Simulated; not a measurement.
SrC2: how much do the potentials matter?

SrC2 in the CaC2 structure, in a typed cell, not relaxed.

```
CELL_PARAMETERS angstrom
-2.07000 2.07000 3.39500
2.07000 -2.07000 3.39500
2.07000 2.07000 -3.39500
ATOMIC_POSITIONS crystal
Sr 0.00000 0.00000 0.00000
C 0.40736 0.40736 0.00000
C 0.59264 0.59264 0.00000
```

DFT; PBE; k mesh 6×6×6; fixed occupations; no spin. Harmonic phonons by linear response, frequencies in cm⁻¹, imaginary ones marked i; at Γ the three translations are left out and no LO–TO term is added.

Caveats: coarse k mesh; atoms are off their rest positions.

The reference is the run on all-electron PAW datasets (no frozen core) at 990 eV and 19.40 Å³ an atom: top Γ mode (cm⁻¹) 1873; lowest Γ mode (cm⁻¹) 173; mean ε∞ 3.52; mean Born charge of Sr (e) 2.32.

Task: The same calculation was made on the program generated PAW, the program hand-made PAW, JTH PAW, PseudoDojo norm-conserving, GBRV ultrasoft, norm-conserving. How far do the results move?

Result: 
```tsv
potentials	cutoff (eV)	top Γ mode (cm⁻¹)	lowest Γ mode (cm⁻¹)	mean ε∞	mean Born charge of Sr (e)
The program generated PAW	420	1873	172	3.52	2.32
The program hand-made PAW	820	1875	173	3.52	2.32
JTH PAW	780	1886	172	3.52	2.32
PseudoDojo norm-conserving	1116	1876	173	3.51	2.32
GBRV ultrasoft	544	1904	173	3.52	2.32
Norm-conserving	1116	1875	173	3.52	2.32
```

The largest move among the frequencies in the table is 31.5 cm⁻¹, in the top Γ mode on GBRV ultrasoft.
